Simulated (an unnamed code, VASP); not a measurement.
# Mn: VASP beside the unnamed code

```
Mn
1.0
     2.43258    0.00000    0.00000
    -1.21629    2.10667    0.00000
     0.00000    0.00000    3.92264
Mn
2
Cartesian
  0.0000 1.4044 0.9807
  1.2163 0.7022 2.9420
```

Alike in both runs: functional LDA; k mesh 14 × 14 × 8; occupations fermi-dirac, width 0.1 eV; no spin polarisation.

The unnamed code relaxed the structure, and its values are those at the end. VASP's run is a single point on that final structure, the one shown.

|  | VASP | unnamed code |
| --- | --- | --- |
| version | VASP 6.6.1 | unnamed code |
| potentials or method | VASP PAW LDA potentials, release 64 (Mn_pv) | plane waves (420 eV) with PAW, scalar-relativistic |
| plane-wave cutoff (eV) | 520 | 420 |
| valence electrons in the cell | 26 | 30 |

|  | VASP | unnamed code | unnamed code less VASP |
| --- | --- | --- | --- |
| pressure (GPa) | 0.5 | 0.0 | -0.46 |

The two sets of potentials don't hold the same shells in valence. The unnamed code warned: «pseudo_functional_mismatch».

Caveats: the run has no spin polarisation. Spin polarisation is off, so any magnetic state and its effect on volume and gap are missing.
